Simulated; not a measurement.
This guess for ZrNb2N3 is about to be relaxed.

```cif
data_structure
_symmetry_space_group_name_H-M 'P 1'
_symmetry_Int_Tables_number 1
_cell_length_a 3.1000
_cell_length_b 3.1000
_cell_length_c 17.1000
_cell_angle_alpha 90.000
_cell_angle_beta 90.000
_cell_angle_gamma 120.000
_cell_volume 142.31
loop_
_atom_site_label
_atom_site_type_symbol
_atom_site_fract_x
_atom_site_fract_y
_atom_site_fract_z
_atom_site_occupancy
Zr1 Zr 0.00000 0.00000 0.00000 1
Zr2 Zr 0.00000 0.00000 0.50000 1
Nb1 Nb 0.33333 0.66667 0.66670 1
Nb2 Nb 0.33333 0.66667 0.83330 1
Nb3 Nb 0.66667 0.33333 0.16670 1
Nb4 Nb 0.66667 0.33333 0.33330 1
N1 N 0.66667 0.33333 0.75000 1
N2 N 0.33333 0.66667 0.08330 1
N3 N 0.66667 0.33333 0.91670 1
N4 N 0.33333 0.66667 0.25000 1
N5 N 0.33333 0.66667 0.41670 1
N6 N 0.66667 0.33333 0.58330 1
```

Theory: DFT PBE, scalar-relativistic, plane waves, PAW. Cutoff 420 eV, Gaussian smearing, Γ-centred meshes. Cell and atoms relax first on a coarse mesh, the cell is then made exact in the group found at 0.06 to 0.08 Å, and last on a converged mesh; the steps can't lower the symmetry of their start. No spin polarisation.

A guess keeps its type if space group and coordination stay and the shape of the cell changes little (axis ratios within about 15 %, angles within 6°); the volume may change.

Question: Does it keep its structure type, or change into something else?

Answer: It keeps its type. The symmetry stays P6_3/mmc (No. 194). The volume per atom shrinks by 5.2 %, from 11.9 to 11.2 Å³. The shortest distance goes from 2.29 Å (Nb–N and Zr–N) to 2.20 Å (Nb–N). The ratio c/a of the conventional cell changes by a factor of 0.99. Counting neighbours within 15 % of an atom's shortest distance, the start has N 6, Nb 6, Zr 6 and the end N 6, Nb 6, Zr 6.

The last run used a 12×12×2 mesh (in the run's order of axes) for its 12-atom cell and Gaussian smearing of 0.10 eV. A structure relaxed within its symmetry needn't be a true minimum.

Wall-clock times with 12 atoms in the input, where recorded: PBE single point, 11 s; PBE cell relaxation (2 runs), 21 s to 3.3 min each. They ran on one thread of Arm Neoverse V1. Launch command: `dft run input.yaml --threads 1 --pin off --max-ram 2560MiB --backend cpu --events-out ev --progress --plain --runs-dir out`. This isn't a like-for-like benchmark. The hosts were shared, so the times are rough. The program was a development build.
